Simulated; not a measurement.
The calculation used DFT PBE, scalar-relativistic, plane waves, PAW. All cells share a 420 eV cutoff and Γ-centred k meshes spaced at most about 0.3 Å⁻¹ (about 0.25 or finer for metals, 2π included). No spin polarisation in the final relaxations.

All energies are static (0 K, no zero-point motion).

Two forms of GaSe3 were relaxed alike.

A.

```
CELL_PARAMETERS angstrom
0.00000 3.44253 3.44253
3.44253 0.00000 3.44253
3.44253 3.44253 0.00000
ATOMIC_POSITIONS crystal
Ga 0.00000 0.00000 0.00000
Se 0.50000 0.50000 0.50000
Se 0.25000 0.25000 0.25000
Se 0.75000 0.75000 0.75000
```

B.

```
CELL_PARAMETERS angstrom
7.56277 0.00000 0.00000
-3.78139 6.54955 0.00000
0.00000 0.00000 3.58193
ATOMIC_POSITIONS crystal
Ga 0.66667 0.33333 0.25000
Ga 0.33333 0.66667 0.75000
Se 0.36472 0.18236 0.75000
Se 0.81764 0.18236 0.75000
Se 0.81764 0.63528 0.75000
Se 0.63528 0.81764 0.25000
Se 0.18236 0.81764 0.25000
Se 0.18236 0.36472 0.25000
```

Question: Which is lower in energy, and by how much?

Answer: B is lower, by 252 meV/atom. A has the BiF3 (D0_3) type, space group Fm-3m (No. 225), 20.4 Å³/atom and no gap on its mesh; B has space group P6_3/mmc (No. 194), 22.2 Å³/atom and no gap. Counting Se atoms around Ga (those within 1.25 times the shortest such distance or 1.15 times the sum of covalent radii, 1.27 where that leaves under three; a plus sign parts nearer from farther groups; the shortest distance is added where it exceeds 1.18 times the sum of covalent radii), A has Ga 8+6 from 3.0 Å and B has Ga 6. The lower one is the more open, so pressure narrows the difference. Even the lower one lies +0.08 eV/atom against the reference forms of the elements (uncorrected), so neither is stable at this level. Both come from invented guesses. A third cell relaxed alike, in Im-3m, lies 153 meV/atom below the lower of the two.

In Fm-3m an odd number of electrons in the primitive cell allows no gap without spin; a larger cell or a magnetic state could open one. A magnetic state wasn't ruled out in cells without spin, among them Fm-3m. Cells relaxed within their symmetry can be saddle points.

Cost: 3 of the runs behind this (PBE cell relaxation; inputs of 4 to 8 atoms) needed 91 s to 6.2 min of wall time each, on one thread of Intel Xeon at 2.5 GHz (Skylake/Cascade Lake). Launch command: `dft run input.yaml --threads 1 --pin off --max-ram 2560MiB --backend cpu --events-out ev --progress --plain --runs-dir out`. The hosts were shared, and the program was a development build.
